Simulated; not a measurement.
# YGe2Rh2: a short molecular-dynamics run

What does YGe2Rh2 do over 60 steps of 1 fs under a Langevin thermostat at 1200 K? The cell is a randomly packed cell of 10 atoms, taken as it stands, without a relaxation.

Program: an electronic-structure code. Level of theory: DFT PBE+U, plane waves, PAW, scalar-relativistic, no spin polarisation. These are calculated values, not measurements.

**1. The starting structure**

The cell holds 10 atoms (Ge4Rh4Y2): a = 5.943 Å, b = 5.530 Å, c = 5.701 Å, α = 96.81°, β = 95.07°, γ = 85.18°.

Structure file:

```
Y Ge Rh
1.0
     5.88818    0.71213   -0.38192
    -0.22149    5.51295   -0.37113
    -0.10293   -0.29874    5.69233
Y Ge Rh
2 4 4
Direct
  0.19231 0.06669 0.10283
  0.92860 0.59736 0.16345
  0.47710 0.44432 0.24370
  0.72409 0.16198 0.02497
  0.63296 0.78660 0.81094
  0.05375 0.31134 0.53255
  0.28221 0.57469 0.83529
  0.58822 0.91929 0.40506
  0.99476 0.89278 0.63158
  0.65209 0.34834 0.64263
```

**2. Dynamics**

input.yaml

```yaml
crystal:
  lattice:
    - [5.888176, 0.712131, -0.38192]
    - [-0.221489, 5.51295, -0.371134]
    - [-0.102932, -0.298745, 5.69233]
  atoms:
    - { symbol: "Y", position: [0.192306, 0.06669, 0.10283] }
    - { symbol: "Y", position: [0.928604, 0.597364, 0.163454] }
    - { symbol: Ge, position: [0.477098, 0.444323, 0.243699] }
    - { symbol: Ge, position: [0.724088, 0.161975, 0.024972] }
    - { symbol: Ge, position: [0.632958, 0.786599, 0.810942] }
    - { symbol: Ge, position: [0.053752, 0.311336, 0.532546] }
    - { symbol: Rh, position: [0.282206, 0.574691, 0.835287] }
    - { symbol: Rh, position: [0.588219, 0.919288, 0.405061] }
    - { symbol: Rh, position: [0.99476, 0.892779, 0.631581] }
    - { symbol: Rh, position: [0.652091, 0.348342, 0.642626] }
kpoints:
  mp_grid: { grid: [2, 2, 2] }
magnetization:
  spin_polarized: false
scf:
  occupations: { method: cold, width: 0.001 }
hamiltonian:
  pseudopotentials: { kind: paw }
  xc: pbe
  hubbard: { sites: [{ species: "Y", l: d, u_eff: 8.0 }], double_counting: amf }
basis:
  ecutwfc: 420
md:
  timestep: 1.0
  n_steps: 60
  ensemble: nvt_langevin
  temperature: 1200.0
  initial_velocities: maxwell_boltzmann
  seed: 465045
```

On the command line:

```
$ dft run input.yaml --threads 2 --pin off --max-ram 2560MiB --backend cpu --events-out ev --progress --plain --runs-dir out
```

Log (excerpt; [...] marks lines left out):

```text
Warning: md: disabling space-group detection — thermal motion breaks the input geometry's symmetry, so no spatial operation reduces the k-mesh or symmetrises the density; time reversal is kept, so that k and −k are solved as one point where they differ and the mesh holds both, and exact [...]
Warning: RAYON_NUM_THREADS=2 ignored (pool sized by the plan → 2); use --threads N
Y: projections on atomic orbitals take those of the free atom [Ar 3d10] 4s2 4p6 4d1 5s2, of charge +0.00 (hamiltonian.pseudopotentials.projection_atoms); the dataset's partial waves leave at most 3.7e-6 of an orbital's norm unspanned inside its sphere
Ge: projections on atomic orbitals take those of the free atom [Ar] 3d10 4s2 4p2, of charge +0.00 (hamiltonian.pseudopotentials.projection_atoms); the dataset's partial waves leave at most 1.2e-6 of an orbital's norm unspanned inside its sphere
Rh: projections on atomic orbitals take those of the free atom [Ar 3d10] 4s2 4p6 4d8 5s1, of charge +0.00 (hamiltonian.pseudopotentials.projection_atoms); the dataset's partial waves leave at most 8.9e-6 of an orbital's norm unspanned inside its sphere
[...]
Pseudopotentials: kind: paw
Pseudopotential: Y, paw, valence charge 11, recommended cutoff 420 eV (normal), Y.paw
Pseudopotential: Ge, paw, valence charge 14, recommended cutoff 420 eV (normal), Ge.paw
Pseudopotential: Rh, paw, valence charge 17, recommended cutoff 420 eV (normal), Rh.paw
Functional definition: PBE
[...]
Crystal: 10 atoms, lattice volume = 184.810 Å³
Basis set: ecut = 420 eV, 3603 PW (Γ), exchange–correlation on 80×80×80 points (8 copies of the dense FFT grid, shifted against one another)
Bands: 88, of which v1, the nominal top of the filled ones, is band 73 counted from 1 (72 counted from 0)
Symmetry: 1 space group operations
k-points: 8
[...]
SCF iter   1: F=—  HF=-50512.498724 eV  |F-HF|=—  |Δ(HF+E_count)|=         —  Δρ=2.43e-1  dr2=3.09e2  ethr=3.10e-3  ⟨swp⟩=6.0  Hψ=2380  notcnv=0  defer=3
[...]
md step     0: t =     0.00 fs  T =  1080.0 K  F+E_penalty+E_count = -50490.70733422 eV  E_kin = 1.396008 eV  (22 SCF iters)
[...]
SCF iter  12: F=—  HF=-50490.715523 eV  |F-HF|=—  |Δ(HF+E_count)|=   1.29e-7  S|Δr|=    0.00e0  Δρ=1.13e-5  dr2=4.64e-7  ethr=2.00e-10  ⟨swp⟩=2.0  Hψ=915  notcnv=0
```

**3. The log goes on**

Output, continued (excerpt; [...] marks lines left out):

```text
SCF iter  13: F=-50490.715523 eV  HF=-50490.715523 eV  |F-HF|=4.87e-9  |Δ(HF+E_count)|=  9.75e-10  S|Δr|=    0.00e0  Δρ=2.96e-6  dr2=2.03e-8  ethr=6.85e-11  ⟨swp⟩=2.5  Hψ=2215  notcnv=0
[...]
md step     1: t =     1.00 fs  T =  1117.3 K  F+E_penalty+E_count = -50490.71552267 eV  E_kin = 1.444208 eV  (13 SCF iters)
[...]
md step    16: t =    16.00 fs  T =  1502.6 K  F+E_penalty+E_count = -50490.91804477 eV  E_kin = 1.942300 eV  (4 SCF iters)
[...]
md step    31: t =    31.00 fs  T =  1395.9 K  F+E_penalty+E_count = -50491.10752982 eV  E_kin = 1.804286 eV  (16 SCF iters)
[...]
md step    46: t =    46.00 fs  T =  1407.1 K  F+E_penalty+E_count = -50491.34825248 eV  E_kin = 1.818830 eV  (7 SCF iters)
[...]
md step    59: t =    59.00 fs  T =  1904.6 K  F+E_penalty+E_count = -50491.51067791 eV  E_kin = 2.461907 eV  (7 SCF iters)
[...]
Fermi energy:    14.256437 eV
Step filling:    the computed levels leave a gap of 0.0122 eV = 12.2 smearing widths at the electron count; against every level under it full and every level over it empty, smearing changes F+E_penalty+E_count by +8.65e-21 meV and its σ→0 estimate by -4.13e-18 meV
[...]
DFT+U double counting: amf (around mean field; hamiltonian.hubbard.double_counting)
--- Forces (eV/Å), atoms counted from 1 ---
  atom   1  Y     -0.58200018     1.87055600    -0.45263850
  atom   2  Y     -1.48861055    -0.34115970    -0.20690110
  atom   3  Ge     0.39365924     0.08614015     0.70163534
  atom   4  Ge    -0.41196076    -0.52573206     0.09343366
  atom   5  Ge     0.28663418     1.78268041    -0.88062474
  atom   6  Ge    -0.34177823    -0.34987397    -0.55164454
  atom   7  Rh    -0.01645140     0.13572202     0.83899586
  atom   8  Rh     1.15540364     0.06910076     1.55564996
[...]
Occupation matrices written to <dir>
--- MD trajectory: 60 steps, t = 0.0 → 60.0 fs ---
  final state: T = 1869.4 K   F+E_penalty+E_count = -50491.51715624 eV   E_kin = 2.416376 eV
```

Run time: 4.6 min. Hardware: 2 threads of Arm Neoverse V2, shared host; peak memory 0.7 GiB.

**4. Frames and traces**

One step in 3; energies are changes from step 0; msd is the mean square displacement from the start, the centre of mass held:

```
time (fs)  T (K)  potential energy change (meV/atom)  msd Y (Å²)  msd Ge (Å²)  msd Rh (Å²)
      0.0   1080                                 0.0       0.000        0.000        0.000
      3.0   1235                                -3.0       0.000        0.000        0.000
      6.0   1326                                -7.8       0.002        0.002        0.001
      9.0   1354                               -12.6       0.004        0.004        0.002
     12.0   1412                               -16.9       0.007        0.007        0.003
     15.0   1516                               -20.2       0.012        0.010        0.005
     18.0   1525                               -23.6       0.017        0.015        0.007
     21.0   1378                               -27.7       0.024        0.019        0.009
     24.0   1413                               -31.6       0.031        0.024        0.012
     27.0   1345                               -35.0       0.038        0.030        0.016
     30.0   1373                               -38.6       0.046        0.036        0.019
     33.0   1425                               -43.5       0.054        0.042        0.023
     36.0   1486                               -48.3       0.063        0.049        0.028
     39.0   1566                               -53.2       0.072        0.058        0.032
     42.0   1542                               -58.8       0.081        0.066        0.037
     45.0   1326                               -62.8       0.089        0.075        0.041
     48.0   1374                               -66.8       0.098        0.083        0.046
     51.0   1408                               -70.7       0.107        0.090        0.051
     54.0   1659                               -75.0       0.118        0.097        0.055
     57.0   1834                               -78.7       0.132        0.104        0.060
     60.0   1869                               -81.0       0.149        0.112        0.067
```

time (fs), T (K) and a bar:
```
      0.0       1080 
      3.0       1235 ######
      5.0       1235 ######
      8.0       1392 ############
     10.0       1353 ##########
     13.0       1594 ####################
     16.0       1503 ################
     18.0       1525 #################
     21.0       1378 ###########
     23.0       1400 ############
     26.0       1293 ########
     29.0       1367 ###########
     31.0       1396 ############
     34.0       1429 #############
     37.0       1560 ##################
     39.0       1566 ##################
     42.0       1542 ##################
     44.0       1448 ##############
     47.0       1345 ##########
     50.0       1329 #########
     52.0       1444 ##############
     55.0       1730 #########################
     57.0       1834 #############################
     60.0       1869 ##############################
```

Pair distribution over the second half of the run:

```
r (Å)  g Ge–Ge  g Ge–Rh  g Rh–Rh
 0.68     0.00     0.00     0.00
 0.84     0.00     0.00     0.00
 1.00     0.00     0.00     0.00
 1.16     0.00     0.00     0.00
 1.32     0.00     0.00     0.00
 1.48     0.00     0.00     0.00
 1.64     0.00     0.00     0.00
 1.80     0.00     0.00     0.00
 1.96     0.00     0.00     0.00
 2.12     0.00     0.00     0.00
 2.28     0.49     1.45     0.00
 2.44     1.50     3.17     0.78
 2.60     0.67     4.58     2.95
```

**5. Snapshots as a file**

Extended XYZ, with forces in eV/Å:

```xyz
10
Lattice="5.888 0.712 -0.382 -0.221 5.513 -0.371 -0.103 -0.299 5.692" Properties=species:S:1:pos:R:3:forces:R:3 pbc="T T T" time_fs=8.0 T=1392 dE=-0.1092
Y     1.163    0.481    0.464    1.056   -1.282   -1.040
Y     5.349    3.901    0.397   -0.737    0.938   -0.148
Ge    2.610    2.687    1.059   -0.573    1.995    0.950
Ge    4.253    1.380   -0.201    0.115    0.222    0.206
Ge    3.483    4.553    4.112   -0.745   -0.826   -2.061
Ge    0.193    1.628    2.925    0.092   -0.443    1.737
Rh    1.444    3.114    4.423    0.328   -0.018    0.721
Rh    3.184    5.372    1.702   -0.740   -0.758   -0.581
Rh    5.623    5.431    2.864    0.018    0.400    0.135
Rh    3.675    2.216    3.278    1.187   -0.229    0.082
10
Lattice="5.888 0.712 -0.382 -0.221 5.513 -0.371 -0.103 -0.299 5.692" Properties=species:S:1:pos:R:3:forces:R:3 pbc="T T T" time_fs=15.0 T=1516 dE=-0.2016
Y     1.216    0.474    0.432    0.637   -1.309   -0.982
Y     5.388    3.900    0.434   -1.175    0.890   -0.382
Ge    2.543    2.683    1.084    0.118    2.038    0.833
Ge    4.285    1.366   -0.200   -0.054    0.646    0.416
Ge    3.493    4.559    4.115   -0.635   -0.949   -2.111
Ge    0.193    1.663    2.968    0.044   -0.883    1.409
Rh    1.439    3.110    4.423    0.688    0.061    0.956
Rh    3.159    5.376    1.663   -0.429   -0.747   -0.307
Rh    5.659    5.428    2.851   -0.347    0.518    0.110
Rh    3.666    2.228    3.273    1.152   -0.265    0.058
10
Lattice="5.888 0.712 -0.382 -0.221 5.513 -0.371 -0.103 -0.299 5.692" Properties=species:S:1:pos:R:3:forces:R:3 pbc="T T T" time_fs=22.0 T=1483 dE=-0.2928
Y     1.276    0.463    0.395    0.206   -1.145   -0.999
Y     5.426    3.909    0.459   -1.561    0.739   -0.448
Ge    2.484    2.697    1.109    0.623    2.002    0.761
Ge    4.317    1.359   -0.199   -0.125    0.851    0.515
Ge    3.500    4.567    4.093   -0.519   -0.941   -2.038
Ge    0.209    1.684    3.015   -0.143   -1.169    1.015
Rh    1.438    3.107    4.440    1.020    0.165    1.126
Rh    3.125    5.380    1.622   -0.070   -0.747   -0.036
Rh    5.692    5.428    2.845   -0.647    0.564    0.082
Rh    3.648    2.241    3.263    1.215   -0.318    0.022
10
Lattice="5.888 0.712 -0.382 -0.221 5.513 -0.371 -0.103 -0.299 5.692" Properties=species:S:1:pos:R:3:forces:R:3 pbc="T T T" time_fs=30.0 T=1373 dE=-0.3860
Y     1.336    0.442    0.352   -0.182   -0.795   -1.023
Y     5.455    3.925    0.485   -1.886    0.587   -0.471
Ge    2.422    2.716    1.136    0.988    1.859    0.701
Ge    4.344    1.370   -0.201   -0.201    0.658    0.437
Ge    3.508    4.566    4.053   -0.293   -0.524   -1.793
Ge    0.223    1.696    3.062   -0.302   -1.298    0.661
Rh    1.458    3.097    4.466    1.052    0.271    1.226
Rh    3.098    5.375    1.573    0.294   -0.693    0.310
Rh    5.732    5.428    2.842   -0.891    0.521    0.080
Rh    3.624    2.261    3.252    1.421   -0.587   -0.128
10
Lattice="5.888 0.712 -0.382 -0.221 5.513 -0.371 -0.103 -0.299 5.692" Properties=species:S:1:pos:R:3:forces:R:3 pbc="T T T" time_fs=38.0 T=1573 dE=-0.5161
Y     1.393    0.414    0.303   -0.502   -0.197   -1.049
Y     5.467    3.950    0.504   -2.054    0.336   -0.388
Ge    2.375    2.749    1.157    1.197    1.564    0.706
Ge    4.363    1.375   -0.213   -0.191    0.541    0.391
Ge    3.515    4.554    3.989   -0.092    0.074   -1.597
Ge    0.224    1.707    3.119   -0.416   -1.319    0.282
Rh    1.494    3.078    4.496    0.860    0.166    1.292
Rh    3.076    5.361    1.536    0.621   -0.630    0.695
Rh    5.772    5.424    2.840   -1.055    0.493    0.052
Rh    3.606    2.282    3.259    1.634   -1.029   -0.384
10
Lattice="5.888 0.712 -0.382 -0.221 5.513 -0.371 -0.103 -0.299 5.692" Properties=species:S:1:pos:R:3:forces:R:3 pbc="T T T" time_fs=45.0 T=1326 dE=-0.6278
Y     1.425    0.378    0.251   -0.495    0.544   -0.837
Y     5.459    3.975    0.503   -2.071    0.084   -0.244
Ge    2.351    2.789    1.177    1.081    1.071    0.627
Ge    4.385    1.392   -0.214   -0.305    0.152    0.261
Ge    3.515    4.531    3.931    0.124    0.912   -1.242
Ge    0.218    1.707    3.179   -0.523   -1.193   -0.125
Rh    1.528    3.054    4.519    0.654    0.282    1.333
Rh    3.054    5.342    1.507    0.869   -0.453    0.950
Rh    5.799    5.422    2.847   -1.198    0.343   -0.004
Rh    3.598    2.297    3.268    1.864   -1.741   -0.718
10
Lattice="5.888 0.712 -0.382 -0.221 5.513 -0.371 -0.103 -0.299 5.692" Properties=species:S:1:pos:R:3:forces:R:3 pbc="T T T" time_fs=52.0 T=1444 dE=-0.7201
Y     1.457    0.346    0.205   -0.529    1.195   -0.683
Y     5.438    4.008    0.497   -1.904   -0.117   -0.102
Ge    2.344    2.837    1.194    0.818    0.615    0.621
Ge    4.403    1.422   -0.209   -0.362   -0.198    0.179
Ge    3.528    4.513    3.885    0.211    1.535   -0.985
Ge    0.217    1.694    3.223   -0.453   -0.856   -0.350
Rh    1.566    3.028    4.556    0.351    0.350    1.090
Rh    3.035    5.332    1.488    1.066   -0.257    1.197
Rh    5.816    5.434    2.852   -1.208    0.087   -0.013
Rh    3.600    2.306    3.272    2.009   -2.354   -0.954
10
Lattice="5.888 0.712 -0.382 -0.221 5.513 -0.371 -0.103 -0.299 5.692" Properties=species:S:1:pos:R:3:forces:R:3 pbc="T T T" time_fs=60.0 T=1869 dE=-0.8098
Y     1.500    0.301    0.150   -0.582    1.871   -0.453
Y     5.399    4.051    0.511   -1.489   -0.341   -0.207
Ge    2.352    2.890    1.226    0.394    0.086    0.702
Ge    4.416    1.459   -0.200   -0.412   -0.526    0.093
Ge    3.541    4.499    3.843    0.287    1.783   -0.881
Ge    0.237    1.671    3.274   -0.342   -0.350   -0.552
Rh    1.624    2.999    4.622   -0.016    0.136    0.839
Rh    3.026    5.321    1.467    1.155    0.069    1.556
Rh    5.828    5.450    2.854   -1.150   -0.132    0.041
Rh    3.611    2.298    3.263    2.155   -2.596   -1.139
```

**6. Results**

| quantity | value |
| --- | --- |
| length | 60 steps of 1 fs |
| temperature, first and last step | 1080 and 1869 K |
| temperature, second half | mean 1534 K, from 1326 to 1934 K |
| potential energy, second half | -62 meV/atom from the start |
| mean square displacement, second half | Y 0.091, Ge 0.074, Rh 0.042 Å² |

In words: Against a set 1200 K the second half averages 1534 K with a spread of 178 K (in equilibrium 10 atoms would scatter by about 310 K, over a far longer run); the potential energy of that half lies 62 meV/atom under the start, so the atoms have moved to lower-lying arrangements, and the energy set free heats the cell. Over the second half Y atoms stand 0.3 Å (root mean square) from where they began, and the farthest move is 0.5 Å. Settings off the usual here: kpoints.mp_grid.grid, scf.occupations.method, scf.occupations.width, hamiltonian.hubbard; they were drawn at random, not all are sound, and the numbers needn't be the system's own. A run of 60 fs with 10 atoms shows the motion but fixes no equilibrium value. The k-mesh is coarse for this cell.
